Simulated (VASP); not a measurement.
# OC3ClH7 in VASP: a series of runs

The runs below take OC3ClH7 through single point, with RPBE+D3(BJ), optB86b-vdW, rev-vdW-DF2.

Everything below comes from runs of VASP 6.6.1. Logs are shortened: lines on timing, memory, paths and dates and some standing lists are left out, and cuts for length are marked.

### 1 The structure

The cell holds a molecule in a box, 12 atoms: a = 15.189 Å, b = 15.689 Å, c = 16.189 Å, α = 90.00°, β = 90.00°, γ = 90.00°.

### 2 Single point, RPBE+D3(BJ)

Contents of INCAR:

```
SYSTEM = H7C3ClO
PREC = Accurate
ENCUT = 400
EDIFF = 1E-6
ISMEAR = 0
SIGMA = 0.01
LREAL = .False.
LASPH = .True.
NELM = 60
ALGO = Normal
ISIF = 2
LWAVE = .False.
LCHARG = .False.
GGA = RP
IVDW = 12
NBANDS = 28
ISYM = 0
```

Contents of KPOINTS:

```
Automatic mesh
0
Gamma
  1 1 1
  0 0 0
```

Contents of POSCAR:

```
H7C3ClO                                 
1.0
   15.1893732381      0.0000000000      0.0000000000
    0.0000000000     15.6893732381      0.0000000000
    0.0000000000      0.0000000000     16.1893732381
  O               C               Cl              H             
     1     3     1     7
Selective dynamics
Direct
     0.5646973735000032    0.6235944533000009    0.5528893091999976   F   F   F
     0.5546889201059428    0.5520309513521071    0.4989911428645130   T   T   T
     0.4740696593488621    0.4980520897367299    0.5204663105589873   T   T   T
     0.4681827147223500    0.4192145129417857    0.4663769727618520   T   T   T
     0.3721814391908759    0.3565574911293110    0.4891907142427473   T   T   T
     0.5120936296865722    0.6587455212833198    0.5482471309599912   T   T   T
     0.6153691892058428    0.5144989022177571    0.5067049120024490   T   T   T
     0.5516403067209841    0.5728775359054341    0.4337011253708735   T   T   T
     0.4139607955162871    0.5366149399245521    0.5125369624175796   T   T   T
     0.4776527003228587    0.4796495727874601    0.5859709211798699   T   T   T
     0.4638912046324695    0.4357186460514103    0.4005996382724356   T   T   T
     0.5250459872258778    0.3771000384460817    0.4756496222789706   T   T   T
```

Potentials or basis: VASP PAW PBE potentials, release 64 (O, C, Cl, H).

Started as:

```
cat potpaw_PBE.64/O/POTCAR potpaw_PBE.64/C/POTCAR potpaw_PBE.64/Cl/POTCAR potpaw_PBE.64/H/POTCAR > POTCAR
mpirun -np 4 vasp_gam > vasp.out
```

OUTCAR:

```text
SYSTEM = H7C3ClO
   PREC = Accurate
   ENCUT = 400
   EDIFF = 1E-6
   ISMEAR = 0
   LREAL = .False.
   LASPH = .True.
   NELM = 60
   ISIF = 2
   GGA = RP
   IVDW = 12
   ISYM = 0
 IVDW          = 12

 ion  position               nearest neighbor table
   1  0.565  0.624  0.553-   6 0.97   2 1.43
   2  0.555  0.552  0.499-   7 1.10   8 1.11   1 1.43   3 1.53
   3  0.474  0.498  0.520-  10 1.10   9 1.10   4 1.52   2 1.53
   4  0.468  0.419  0.466-  12 1.10  11 1.10   3 1.52   5 1.80
   5  0.372  0.357  0.489-   4 1.80
   6  0.512  0.659  0.548-   1 0.97
   7  0.615  0.514  0.507-   2 1.10
   8  0.552  0.573  0.434-   2 1.11
   9  0.414  0.537  0.513-   3 1.10
  10  0.478  0.480  0.586-   3 1.10
  11  0.464  0.436  0.401-   4 1.10
  12  0.525  0.377  0.476-   4 1.10

IMPORTANT INFORMATION: All symmetrisations will be switched off!
NOSYMM: (Re-)initialisation of all symmetry stuff for point group C_1.

----------------------------------------------------------------------------------------

                                     Primitive cell

  volume of cell :    3858.1178

  direct lattice vectors                    reciprocal lattice vectors
    15.189373238  0.000000000  0.000000000     0.065835501  0.000000000  0.000000000
     0.000000000 15.689373238  0.000000000     0.000000000  0.063737409  0.000000000
     0.000000000  0.000000000 16.189373238     0.000000000  0.000000000  0.061768914

  length of vectors
    15.189373238 15.689373238 16.189373238     0.065835501  0.063737409  0.061768914

  position of ions in fractional coordinates (direct lattice)
     0.564697374  0.623594453  0.552889309
     0.554688920  0.552030951  0.498991143
     0.474069659  0.498052090  0.520466311
     0.468182715  0.419214513  0.466376973
     0.372181439  0.356557491  0.489190714
     0.512093630  0.658745521  0.548247131
     0.615369189  0.514498902  0.506704912
     0.551640307  0.572877536  0.433701125
     0.413960796  0.536614940  0.512536962
     0.477652700  0.479649573  0.585970921
     0.463891205  0.435718646  0.400599638
     0.525045987  0.377100038  0.475649622

  ion indices of the primitive-cell ions
   primitive index   ion index
                 1           1
                 2           2
                 3           3
                 4           4
                 5           5
                 6           6
                 7           7
                 8           8
                 9           9
                10          10
                11          11
                12          12

----------------------------------------------------------------------------------------

 KPOINTS: Automatic mesh

Automatic generation of k-mesh.
 Grid dimensions read from file:
 generate k-points for:    1    1    1

 Generating k-lattice:

  Cartesian coordinates                     Fractional coordinates (reciprocal lattice)
     0.065835501  0.000000000  0.000000000     1.000000000  0.000000000  0.000000000
     0.000000000  0.063737409  0.000000000     0.000000000  1.000000000  0.000000000
     0.000000000  0.000000000  0.061768914     0.000000000  0.000000000  1.000000000

  Length of vectors
     0.065835501  0.063737409  0.061768914

  Shift w.r.t. Gamma in fractional coordinates (k-lattice)
     0.000000000  0.000000000  0.000000000

 Subroutine IBZKPT returns following result:
 ===========================================

 Found      1 irreducible k-points:

 Following reciprocal coordinates:
            Coordinates               Weight
  0.000000  0.000000  0.000000      1.000000
   k-points           NKPTS =      1   k-points in BZ     NKDIM =      1   number of bands    NBANDS=     28
   number of dos      NEDOS =    301   number of ions     NIONS =     12
   total plane-waves  NPLWV = ******
   dimension x,y,z NGX =   100 NGY =  108 NGZ =  108
   dimension x,y,z NGXF=   200 NGYF=  216 NGZF=  216
   ions per type =               1   3   1   7
   NGX,Y,Z   is equivalent  to a cutoff of  10.94, 11.44, 11.09 a.u.
   NGXF,Y,Z  is equivalent  to a cutoff of  21.89, 22.89, 22.18 a.u.
 SYSTEM =  H7C3ClO
   PREC   = accura    normal or accurate (medium, high low for compatibility)
   ISTART =      0    job   : 0-new  1-cont  2-samecut
   ICHARG =      2    charge: 1-file 2-atom 10-const
   ISPIN  =      1    spin polarized calculation?
   LNONCOLLINEAR =      F non collinear calculations
   LSORBIT =      F    spin-orbit coupling
   LASPH  =      T    aspherical Exc in radial PAW
   ENCUT  =  400.0 eV  29.40 Ry    5.42 a.u.  24.77 25.59 26.40*2*pi/ulx,y,z
   NELM   =     60;   NELMIN=  2; NELMDL= -5     # of ELM steps
   EDIFF  = 0.1E-05   stopping-criterion for ELM
   LREAL  =      F    real-space projection
   EDIFFG = 0.1E-04   stopping-criterion for IOM
   NSW    =      0    number of steps for IOM
   IBRION =     -1    ionic relax: 0-MD 1-quasi-New 2-CG
   NFREE  =      0    steps in history (QN), initial steepest desc. (CG)
   ISIF   =      2    stress and relaxation
   ISYM   =      0    0-nonsym 1-usesym 2-fastsym
   POTIM  = 0.5000    time-step for ionic-motion
   TEBEG  =    0.0;   TEEND  =   0.0 temperature during run
   PSTRESS=    0.0 pullay stress
   NELECT =      32.0000    total number of electrons
   NUPDOWN=      -1.0000    fix difference up-down
   EMIN   =  10.00;   EMAX   =-10.00  energy-range for DOS
   EFERMI =   0.00;   METHOD = LEGACY
   ISMEAR =     0;   SIGMA  =   0.01  broadening in eV -4-tet -1-fermi 0-gaus
   EFERMI_NEDOS =   21; number of points for ismear=-14 and -15
   IALGO  =     38    algorithm
   IMIX   =      4    mixing-type and parameters
     AMIX     =   0.40;   BMIX     =  1.00
     AMIX_MAG =   1.60;   BMIX_MAG =  1.00
  volume/ion in A,a.u.               =     321.51      2169.66
  Fermi-wavevector in a.u.,A,eV,Ry     =   0.331385  0.626227  1.494139  0.109816
  Thomas-Fermi vector in A             =   1.227497
   LORBIT       =      0    0 simple, 1 ext, 2 COOP (PROOUT), +10 PAW based schemes
   GGA     = RP    functional components
   LHFCALC =     F    Hartree Fock is set to
   AEXX    =    0.0000 exact exchange contribution
   IVDW    =    12    specifies the selected vdW correction
   LEPSILON=     F    determine dielectric tensor
   LRPA    =     F    only Hartree local field effects (RPA)
 non-spin polarized calculation
 Gauss-broadening in eV      SIGMA  =   0.01
  energy-cutoff  :      400.00
  volume of cell :     3858.12
 maximum number of plane-waves:     35062
 NGX is ok and might be reduce to    98
   NGX = 49   NGY = 51   NGZ = 53

 number of electron      32.0000010 magnetization

 Free energy of the ion-electron system (eV)
  ---------------------------------------------------
  ext. energy  EPLUGINS =         0.00000000
  ---------------------------------------------------
  free energy    TOTEN  =       -60.89867867 eV

  energy without entropy =      -60.89867867  energy(sigma->0) =      -60.89867867

 E-fermi :  -6.2093     XC(G=0):  -0.4808

 val. band max:       -6.2943142657   @ k =   0.0000   0.0000   0.0000
 cond. band min:      -0.7767533908   @ k =   0.0000   0.0000   0.0000
 fundamental gap:      5.5175608749
 Fermi energy:        -6.2093466702

 k-point     1 :       0.0000    0.0000    0.0000
  band No.  band energies     occupation
      1     -25.6128      2.00000
      2     -21.3883      2.00000
      3     -19.1268      2.00000
      4     -16.4164      2.00000
      5     -14.9640      2.00000
      6     -12.6256      2.00000
[... 20 lines left out ...]
     27       0.8600      0.00000
     28       0.8977      0.00000

------------------------ aborting loop because EDIFF is reached ----------------------------------------

 Edisp (eV)   -1.13599

 E8    (eV) :    -0.4949

  FORCE on cell =-STRESS in cart. coord.  units (eV):
  Direction    XX          YY          ZZ          XY          YZ          ZX
  --------------------------------------------------------------------------------------
  -------------------------------------------------------------------------------------
  Total      -1.33672    -1.12694    -1.27796     0.02291     0.27341    -0.02037
  in kB      -0.55510    -0.46799    -0.53070     0.00951     0.11354    -0.00846
  external pressure =       -0.52 kB  Pullay stress =        0.00 kB

 VOLUME and BASIS-vectors are now :
 -----------------------------------------------------------------------------
  energy-cutoff  :      400.00
  volume of cell :     3858.12
      direct lattice vectors                 reciprocal lattice vectors
    15.189373238  0.000000000  0.000000000     0.065835501  0.000000000  0.000000000
     0.000000000 15.689373238  0.000000000     0.000000000  0.063737409  0.000000000
     0.000000000  0.000000000 16.189373238     0.000000000  0.000000000  0.061768914

 POSITION                                       TOTAL-FORCE (eV/Angst)
 -----------------------------------------------------------------------------------
      8.57740      9.78381      8.95093         0.033342      0.190913      0.147647
      8.42538      8.66102      8.07835         0.052015     -0.095707     -0.146149
      7.20082      7.81413      8.42602        -0.124500      0.012500      0.109253
      7.11140      6.57721      7.55035         0.091042     -0.039825     -0.086749
      5.65320      5.59416      7.91969        -0.018386      0.023053      0.031709
      7.77838     10.33530      8.87578         0.009242     -0.016890     -0.014023
      9.34707      8.07217      8.20323        -0.010406     -0.008702     -0.009793
      8.37907      8.98809      7.02135        -0.007664     -0.024918     -0.002957
      6.28781      8.41915      8.29765        -0.001017     -0.020225     -0.008697
      7.25525      7.52540      9.48650        -0.008961     -0.024735     -0.030150
      7.04622      6.83615      6.48546        -0.005409      0.003105      0.010579
      7.97512      5.91646      7.70047        -0.009299      0.001432     -0.000669
 -----------------------------------------------------------------------------------
    total drift:                                0.000518     -0.000587      0.000332

  FREE ENERGIE OF THE ION-ELECTRON SYSTEM (eV)
  ---------------------------------------------------
  free  energy   TOTEN  =       -62.0346687620 eV

  energy  without entropy=      -62.0346687620  energy(sigma->0) =      -62.03466876
```

Run time: 84 s. Hardware: 4 MPI ranks of Intel Xeon 6975P-C (Granite Rapids), shared host; peak memory 0.69 GiB.

Results:

| Property | Result |
| --- | --- |
| Free energy | -62.0347 eV |
| Largest force | 0.244 eV/Å |
| Gap between the frontier levels | 5.52 eV |
| Dispersion energy per atom | -0.095 eV |

Forces in eV/Å, atoms in the order of the input:
```
O    0.033  0.191  0.148
C    0.052 -0.096 -0.146
C   -0.124  0.013  0.109
C    0.091 -0.040 -0.087
Cl  -0.018  0.023  0.032
H    0.009 -0.017 -0.014
H   -0.010 -0.009 -0.010
H   -0.008 -0.025 -0.003
H   -0.001 -0.020 -0.009
H   -0.009 -0.025 -0.030
H   -0.005  0.003  0.011
H   -0.009  0.001 -0.001
```

Caveat: the cutoff is under 1.25 times the usual one of these potentials, so pressure, stress and relaxed cells hold a basis-set (Pulay) error; the PAW data sets were made with another functional, which shifts forces and pressure a little.

### 3 Single point, optB86b-vdW

Edit INCAR of step 2 so:

```diff
@@ -13,4 +13,7 @@
 LCHARG = .False.
-GGA = RP
-IVDW = 12
+GGA = MK
+LUSE_VDW = .True.
+AGGAC = 0.0
+PARAM1 = 0.1234
+PARAM2 = 1.0
 NBANDS = 28
```

KPOINTS is that of step 2.

POSCAR is that of step 2.

Potentials or basis: VASP PAW PBE potentials, release 64 (O, C, Cl, H).

Started as:

```
cat potpaw_PBE.64/O/POTCAR potpaw_PBE.64/C/POTCAR potpaw_PBE.64/Cl/POTCAR potpaw_PBE.64/H/POTCAR > POTCAR
mpirun -np 4 vasp_gam > vasp.out
```

OUTCAR:

```text
SYSTEM = H7C3ClO
   PREC = Accurate
   ENCUT = 400
   EDIFF = 1E-6
   ISMEAR = 0
   LREAL = .False.
   LASPH = .True.
   NELM = 60
   ISIF = 2
   GGA = MK
   ISYM = 0

 ion  position               nearest neighbor table
   1  0.565  0.624  0.553-   6 0.97   2 1.43
   2  0.555  0.552  0.499-   7 1.10   8 1.11   1 1.43   3 1.53
   3  0.474  0.498  0.520-  10 1.10   9 1.10   4 1.52   2 1.53
   4  0.468  0.419  0.466-  12 1.10  11 1.10   3 1.52   5 1.80
   5  0.372  0.357  0.489-   4 1.80
   6  0.512  0.659  0.548-   1 0.97
   7  0.615  0.514  0.507-   2 1.10
[... 200 lines left out ...]
 -----------------------------------------------------------------------------
  energy-cutoff  :      400.00
  volume of cell :     3858.12
      direct lattice vectors                 reciprocal lattice vectors
    15.189373238  0.000000000  0.000000000     0.065835501  0.000000000  0.000000000
     0.000000000 15.689373238  0.000000000     0.000000000  0.063737409  0.000000000
     0.000000000  0.000000000 16.189373238     0.000000000  0.000000000  0.061768914

 POSITION                                       TOTAL-FORCE (eV/Angst)
 -----------------------------------------------------------------------------------
      8.57740      9.78381      8.95093         0.031182     -0.056436     -0.005679
      8.42538      8.66102      8.07835        -0.018428     -0.021581      0.027543
      7.20082      7.81413      8.42602         0.018883      0.000066     -0.010449
      7.11140      6.57721      7.55035         0.037929      0.044728      0.017164
      5.65320      5.59416      7.91969        -0.045050     -0.002937      0.032403
      7.77838     10.33530      8.87578        -0.053494      0.082449      0.010095
      9.34707      8.07217      8.20323         0.052935     -0.029053      0.001646
      8.37907      8.98809      7.02135         0.000759      0.013330     -0.057243
      6.28781      8.41915      8.29765        -0.079017      0.038452     -0.012819
      7.25525      7.52540      9.48650        -0.001983     -0.039438      0.067724
      7.04622      6.83615      6.48546        -0.003685      0.019039     -0.074119
      7.97512      5.91646      7.70047         0.059970     -0.048619      0.003734
 -----------------------------------------------------------------------------------
    total drift:                                0.000723     -0.000136      0.000123

  FREE ENERGIE OF THE ION-ELECTRON SYSTEM (eV)
  ---------------------------------------------------
  free  energy   TOTEN  =       -53.9016059426 eV

  energy  without entropy=      -53.9016059426  energy(sigma->0) =      -53.90160594

Total vdW correction in eV:      7.2410330
```

OSZICAR:

```text
N       E                     dE             d eps       ncg     rms          rms(c)
DAV:   1     0.249205690391E+03    0.24921E+03   -0.70793E+03    72   0.511E+02
DAV:   2     0.637074724272E+02   -0.18550E+03   -0.17502E+03   104   0.103E+02
DAV:   3    -0.454724788460E+02   -0.10918E+03   -0.97596E+02    88   0.740E+01
[... 22 lines left out ...]
DAV:  26    -0.539016005676E+02   -0.31022E-05   -0.25906E-07    48   0.237E-03    0.283E-04
DAV:  27    -0.539016019422E+02   -0.13746E-05   -0.10970E-07    48   0.150E-03    0.640E-05
DAV:  28    -0.539016040991E+02   -0.21569E-05   -0.94953E-08    40   0.155E-03    0.145E-04
DAV:  29    -0.539016052255E+02   -0.11264E-05   -0.40576E-08    48   0.101E-03    0.110E-04
DAV:  30    -0.539016059426E+02   -0.71709E-06   -0.19782E-08    56   0.740E-04
   1 F= -.53901606E+02 E0= -.53901606E+02  d E =-.112121E-17
```

stdout:

```text
POSCAR found type information on POSCAR O C ClH
 POSCAR found :  4 types and      12 ions
 scaLAPACK will be used
 -----------------------------------------------------------------------------
|                                                                             |
|                                                                             |
|     You have switched on vdW-DFT.                                           |
[... 16 lines left out ...]
 -----------------------------------------------------------------------------

 LDA part: xc-table for (Slater+PW92), standard interpolation
 POSCAR, INCAR and KPOINTS ok, starting setup
 FFT: planning ... GRIDC
 FFT: planning ... GRID_SOFT
 FFT: planning ... GRID
 WAVECAR not read
 entering main loop
```

Run time: 13 min. Hardware: 4 MPI ranks of Intel Xeon 6975P-C (Granite Rapids), shared host; peak memory 1.9 GiB.

Results:

| Quantity | Value |
| --- | --- |
| Free energy | -53.9016 eV |
| Largest force | 0.099 eV/Å |
| Gap between the frontier levels | 5.44 eV |

Forces in eV/Å, atoms in the order of the input:
```
O    0.031 -0.056 -0.006
C   -0.018 -0.022  0.028
C    0.019  0.000 -0.010
C    0.038  0.045  0.017
Cl  -0.045 -0.003  0.032
H   -0.053  0.082  0.010
H    0.053 -0.029  0.002
H    0.001  0.013 -0.057
H   -0.079  0.038 -0.013
H   -0.002 -0.039  0.068
H   -0.004  0.019 -0.074
H    0.060 -0.049  0.004
```

Levels at points of the mesh, in eV from the valence-band top:
```
           k point  band 13  band 14  band 15  band 16  band 17  band 18  band 19  band 20
(0.00, 0.00, 0.00)    -1.61    -0.71    -0.57     0.00     5.44     5.61     5.98     6.20
```

Caveat: the cutoff is under 1.25 times the usual one of these potentials, so pressure, stress and relaxed cells hold a basis-set (Pulay) error; the PAW data sets were made with another functional, which shifts forces and pressure a little.

(Continued in part 2 of 2.)
